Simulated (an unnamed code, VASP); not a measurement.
**One calculation of CaF2, two programs**

INCAR

```
ALGO     = Normal         # electronic algorithm
EDIFF    = 1E-7           # SCF threshold, eV
ENCUT    = 520            # plane-wave cutoff, eV
GGA      = PE             # functional
ISIF     = 2              # what is computed and relaxed
ISMEAR   = -1             # smearing method
LASPH    = True           # aspherical terms in the spheres
LCHARG   = False          # write CHGCAR
LREAL    = False          # projectors in reciprocal space
LWAVE    = False          # write WAVECAR
NBANDS   = 19             # bands
NELM     = 80             # most SCF steps
PREC     = Accurate       # precision mode
SIGMA    = 0.02           # smearing width, eV
```

File KPOINTS:

```
k-points
0
Gamma
  8 8 8
```

The input POSCAR:

```
CaF2
1.0
    0.0000000000      2.7195929737      2.7707213216
    2.7195929737      0.0000000000      2.7707213216
    2.7195929737      2.7195929737      0.0000000000
Ca F
1 2
Direct
    0.0000000000      0.0000000000      0.0000000000
    0.2500000000      0.2500000000      0.2500000000
    0.7500000000      0.7500000000      0.7500000000
```

Input for the unnamed code:

```yaml
crystal:
  lattice:
    - [0.0, 2.7195929737, 2.7707213216]
    - [2.7195929737, 0.0, 2.7707213216]
    - [2.7195929737, 2.7195929737, 0.0]
  atoms:
    - { symbol: Ca, position: [0.0, 0.0, 0.0] }
    - { symbol: F, position: [0.25, 0.25, 0.25] }
    - { symbol: F, position: [0.75, 0.75, 0.75] }
kpoints:
  mp_grid: { grid: [8, 8, 8] }
  band_path:
    path:
      - [0.0, 0.0, 0.0]
      - [0.5, 0.0, 0.5]
      - [0.625, 0.25, 0.625]
      - [0.375, 0.375, 0.75]
      - [0.5, 0.5, 0.5]
      - [0.5, 0.25, 0.75]
      - [0.0, 0.5, 0.5]
    npoints: 1
hamiltonian:
  xc: pbe
scf:
  occupations: { method: fermi_dirac, width: 0.02 }
  n_extra_bands: 4
output:
  forces: true
  stress: true
  eigenvalues: true
```

Change from the starting cell: uniaxial_z strain +1.9%.

Alike in both runs: task single point; functional PBE; k mesh 8 × 8 × 8; occupations fermi-dirac, width 0.02 eV; no spin polarisation.

|  | VASP | unnamed code |
| --- | --- | --- |
| version | VASP 6.6.1 | unnamed code |
| potentials or method | VASP PAW PBE potentials, release 64 (Ca_sv, F) | plane waves, PAW |
| plane-wave cutoff (eV) | 520 | 420 |
| valence electrons in the cell | 24 | 24 |

```csv
,VASP,unnamed code,unnamed code less VASP
gap on the k mesh at the Fermi level (eV),7.20,7.22,+0.023
pressure (GPa),1.9,1.7,-0.26
largest component of the traceless stress (GPa),1.44,1.46,+0.016
```

The functional is the same, so the differences come from potentials, cutoffs and numerics.

A k mesh can miss the band edges.

Time and hardware:

|  | unnamed code | VASP |
| --- | --- | --- |
| wall time | 0.62 s | not given |
| run on | 4 threads | 1 core |
| processor | not recorded | Intel Xeon Platinum 8559C (Emerald Rapids) |
| launch command | `dft run input.yaml --threads 4 --pin off --max-ram 3686MiB --backend cpu --events-out ev --progress --plain --runs-dir out` | `mpirun -np 1 vasp_std > vasp.out` |

Each time is that of a single run on a host shared with other jobs, which can slow it. A run may also have computed things that aren't shown. The unnamed code was a development build.
